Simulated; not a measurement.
Here is an unrelaxed guess for GaB2As2.

```cif
data_structure
_symmetry_space_group_name_H-M 'P-4m2'
_symmetry_Int_Tables_number 115
_cell_length_a 3.4739
_cell_length_b 3.4739
_cell_length_c 6.8727
_cell_angle_alpha 90.000
_cell_angle_beta 90.000
_cell_angle_gamma 90.000
_cell_volume 82.94
loop_
_atom_site_label
_atom_site_type_symbol
_atom_site_symmetry_multiplicity
_atom_site_Wyckoff_symbol
_atom_site_fract_x
_atom_site_fract_y
_atom_site_fract_z
_atom_site_occupancy
Ga1 Ga 1 a 0.00000 0.00000 0.00000 1
B1 B 2 g 0.00000 0.50000 0.51969 1
As1 As 2 f 0.50000 0.50000 0.20714 1
```

All numbers below come from an electronic-structure code, DFT PBE, scalar-relativistic, plane waves, PAW. Plane waves to 420 eV, a k mesh through Γ of 6×6×4 on the computed 5-atom cell and Gaussian smearing (0.10 eV); no spin polarisation.

The zero of energy is the elements' standard structures at the same level; no fitted shifts are applied.

Question: How far from equilibrium is it?

Answer: The pressure is -10.9 GPa (the mean over three directions, positive in compression), the largest force is 2.10 eV/Å, and the energy is +1.17 eV/atom against the elements. The shortest distance is 2.47 Å.

Question: Is it a good guess?

Answer: A rough one: relaxing gains about 0.49 eV/atom (the start's value is from the coarse mesh, so the gain is rough) in 24 ionic steps and ends at +0.68 eV/atom on the finer mesh. The symmetry goes from P-4m2 (No. 115) to P4/mmm (No. 123). The volume per atom shrinks by 7.8 %, from 16.6 to 15.3 Å³. The shortest distance goes from 2.47 Å (B–B) to 2.07 Å (B–B). Conventional cell: a = 2.928 Å, c = 8.917 Å. Ga is surrounded by 4 Ga at 2.93 Å and 8 As at 3.42 Å; B has 4 B at 2.07 Å and 4 As at 2.27 Å; As is surrounded by 4 B at 2.27 Å, 4 As at 2.93 Å and 4 Ga at 3.42 Å.

The last run used a 12×12×6 mesh (in the run's order of axes) for its 5-atom cell and Gaussian smearing of 0.10 eV. Weakly bound directions are ill-defined at this level, which has no dispersion term. An odd number of electrons in the primitive cell allows no gap without spin; a larger cell or a magnetic state could open one. The cell is a metal run without spin; a magnetic state may lie lower. The reference form of As is held partly by dispersion forces, which this level lacks. The relaxation can't lower the symmetry of the start, and the grade says only how near the guess is to its own end. Symmetry constrained the relaxation, so the result can be a saddle point. Another cell of GaB2As2 relaxed alike, in P-3m1, lies 0.30 eV/atom lower, so this cell isn't the stable form at this level.

Wall time of the runs with 5 atoms in the input, where recorded: PBE single point, 12 s; PBE cell relaxation (3 runs), 95 s to 6.9 min each. They ran on one thread of Intel Xeon at 2.5 GHz (Skylake/Cascade Lake). Launch command: `dft run input.yaml --threads 1 --pin off --max-ram 2560MiB --backend cpu --events-out ev --progress --plain --runs-dir out`. Each time covers all that its run computed. The hosts were shared with other jobs. The program was a development build.
